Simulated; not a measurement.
Here are 2 structures of KLaSe₂, each relaxed with r2SCAN. The cells were built from prototypes, so some may not be known phases; spin polarisation is off.

- R-3m ordering on rocksalt (4 atoms): it is trigonal, R-3m (No. 166); a = 4.439 Å, c = 22.816 Å in the conventional setting, 32.44 Å³ an atom. K is surrounded by 6 Se at 3.36 Å; La is surrounded by 6 Se at 3.03 Å; Se is surrounded by 3 La at 3.03 Å and 3 K at 3.36 Å.
- I4_1/amd ordering on rocksalt (8 atoms): it is tetragonal, I4_1/amd (No. 141); a = 6.237 Å, c = 12.941 Å in the conventional setting, 31.46 Å³ an atom. K is surrounded by 6 Se at 3.13–3.49 Å; Se is surrounded by 3 La at 2.98–3.13 Å and 3 K at 3.13–3.49 Å; La is surrounded by 6 Se at 2.98–3.13 Å.

(1) Which is lowest in energy with r2SCAN, and by how much?

(2) Does the order change among the functionals that relaxed these cells?

(3) What gaps does HSE06 give on these cells?

(4) What gaps does PBE give on these cells?

## Answers

(1) Among these cells the lowest with r2SCAN is R-3m ordering on rocksalt (4 atoms), 70 meV an atom below the next, I4_1/amd ordering on rocksalt (8 atoms). Other structures, not computed here, could lie lower.

(2) Not for the lowest cell. PBE agrees on the lowest cell. PBE: R-3m ordering on rocksalt (4 atoms) 0, I4_1/amd ordering on rocksalt (8 atoms) 72 meV an atom.

(3) R-3m ordering on rocksalt (4 atoms): 3.03 i (Γ → F); I4_1/amd ordering on rocksalt (8 atoms): 2.71 d (Γ) (eV; d direct, i indirect).

(4) R-3m ordering on rocksalt (4 atoms): 2.29 i (Γ → F); I4_1/amd ordering on rocksalt (8 atoms): 2.00 d (Γ) (eV; d direct, i indirect).

Spin-orbit coupling is left out.

Cost: 13 timed runs behind this (inputs of 4 to 8 atoms) needed 13 s to 6.6 min of wall time each (median 71 s), on 2 threads of AMD EPYC 7R13 (Zen 3) or Arm Neoverse N1, plus one NVIDIA H100 GPU for 2 of the runs. For example: PBE band structure (2 runs), 13 to 20 s each on 2 threads; HSE06 single point (2 runs), 3.3 to 6.1 min each on 2 threads, plus one NVIDIA H100 GPU for one of the runs. The times give a sense of scale, and aren't a controlled comparison. The hosts were shared, and the program was a development build.
